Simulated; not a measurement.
Method: DFT PBE, scalar-relativistic, plane waves, PAW. All cells share a 420 eV cutoff and Γ-centred k meshes spaced about 0.3 Å⁻¹ or finer (0.25 for metals, 2π included). No spin polarisation.

These are static total energies at zero pressure.

Two forms of Ti2SiTe2 were relaxed alike.

A.

```yaml
crystal:
  lattice:
    - [3.68985, 0.00000, 0.00000]
    - [-1.84492, 3.19550, 0.00000]
    - [0.00000, 0.00000, 10.56710]
  atoms:
    - { symbol: Ti, position: [0.33333, 0.66667, 0.85385] }
    - { symbol: Ti, position: [0.33333, 0.66667, 0.14615] }
    - { symbol: Si, position: [0.00000, 0.00000, 0.00000] }
    - { symbol: Te, position: [0.66667, 0.33333, 0.68956] }
    - { symbol: Te, position: [0.66667, 0.33333, 0.31044] }
```

B.

```yaml
crystal:
  lattice:
    - [3.65701, 0.00000, 0.00000]
    - [-1.82851, 3.16707, 0.00000]
    - [0.00000, 0.00000, 10.21864]
  atoms:
    - { symbol: Ti, position: [0.33333, 0.66667, 0.14213] }
    - { symbol: Ti, position: [0.66667, 0.33333, 0.85787] }
    - { symbol: Si, position: [0.00000, 0.00000, 0.00000] }
    - { symbol: Te, position: [0.66667, 0.33333, 0.31767] }
    - { symbol: Te, position: [0.33333, 0.66667, 0.68233] }
```

Question: Which form is favoured at zero pressure, and by what margin per atom?

Answer: B is lower, by 51 meV/atom. A has space group P-6m2 (No. 187), 24.9 Å³/atom and no gap on its mesh; B has space group P-3m1 (No. 164), 23.7 Å³/atom and no gap. In A, around Ti lie 3 Si at 2.63 Å, 3 Te at 2.75 Å and 1 Ti at 3.09 Å; Si has 6 Ti at 2.63 Å; Te is surrounded by 3 Ti at 2.75 Å. In B, Ti is surrounded by 3 Si at 2.56 Å and 3 Te at 2.77 Å; Si has 6 Ti at 2.56 Å; around Te lie 3 Ti at 2.77 Å. Both come from trial cells of a structure search.

Weakly bound directions are ill-defined at this level, which has no dispersion term (P-6m2, P-3m1), and this can change margins and order among such cells. Spin–orbit coupling, which can matter for Te, is left out. Trial moments fell under 0.15 μB along the way in P-6m2 and P-3m1; another start might hold them. With atoms moved at random, A (by 6 meV/atom) fell into a lower structure and B came back.

Wall times with 5 atoms in the input, where recorded: PBE single point (2 runs), 6.6 to 11 s each; PBE cell relaxation (2 runs), 52 to 73 s each. They ran on one thread of Intel Xeon 6975P-C (Granite Rapids). Launch command: `dft run input.yaml --threads 1 --pin off --max-ram 2560MiB --backend cpu --events-out ev --progress --plain --runs-dir out`. This isn't a like-for-like benchmark. The hosts were shared with other jobs. The program was a development build.
